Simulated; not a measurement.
The calculation used an electronic-structure code, DFT PBE, scalar-relativistic, plane waves, PAW. Cutoff 420 eV, Γ-centred meshes of about 0.25 Å⁻¹ or finer for metals and 0.3 Å⁻¹ for insulators (2π included), Gaussian smearing. No spin polarisation.

Structures of Si2As3, relaxed with PBE:

A. Space group R-3m (No. 166), trigonal, a = 3.697 Å, c = 23.678 Å. Si is surrounded by 3 As at 2.48 Å and 3 As at 2.68 Å; As on a site of symmetry 3m has 3 Si at 2.48 Å; As on a site of symmetry -3m is surrounded by 6 Si at 2.68 Å.

B. Space group Imm2 (No. 44), orthorhombic, a = 3.611 Å, b = 11.430 Å, c = 5.614 Å. Si is surrounded by 4 As at 2.38–2.42 Å; As on a site of symmetry m is surrounded by 3 Si at 2.38–2.42 Å; As on a site of symmetry mm2 is surrounded by 2 Si at 2.39 Å.

C. Space group P-3m1 (No. 164), trigonal, a = 3.680 Å, c = 22.716 Å. Around Si on its first site lie 1 Si at 2.36 Å and 3 As at 2.40 Å; Si on its second site is surrounded by 1 Si at 2.36 Å and 3 As at 2.40 Å; As on its first site is surrounded by 3 As at 2.53 Å; around As on its second site lie 3 Si at 2.40 Å; 1 more site not described.

With PBE the energies per atom relative to A are: B −88 meV, C −202 meV.

Task: Does r2SCAN, as single points on these cells at 500 eV, keep the order?

Result: The order stays C < B < A.

| cell | group | coarse PBE screen (meV/atom, to 10) | PBE, fine mesh (meV/atom) | r2SCAN at the PBE cell (meV/atom) | r2SCAN pressure (GPa) | gap PBE (eV) | gap r2SCAN (eV) |
| --- | --- | --- | --- | --- | --- | --- | --- |
| A | R-3m | 0 | 0 | 0 | -1.9 | 0.00 | 0.00 |
| B | Imm2 | -90 | -88 | -141 | -1.8 | 0.00 | 0.00 |
| C | P-3m1 | -190 | -202 | -258 | -1.7 | 1.00 | 1.24 |

Energies count from A, gaps are read on the mesh, and pressure is positive in compression.

Weakly bound directions are ill-defined at this level, which has no dispersion term (P-3m1), and this can change margins and order among such cells. Kohn–Sham gaps at this level usually fall short of measured ones. In R-3m, Imm2 an odd number of electrons in the primitive cell allows no gap without spin; a larger cell or a magnetic state could open one. With atoms moved at random, C came back. A and B had no clear such test and can be saddle points.

Wall-clock times with 5 to 10 atoms in the input, where recorded: r2SCAN single point (3 runs), 86 s to 3 min each; PBE cell relaxation (3 runs), 1.9 to 10 min each. They ran on one thread of Intel Xeon at 2.5 GHz (Skylake/Cascade Lake). Launch command: `dft run input.yaml --threads 1 --pin off --max-ram 2560MiB --backend cpu --events-out ev --progress --plain --runs-dir out`. This isn't a like-for-like benchmark. The hosts were shared, so the times are rough. The program was a development build.
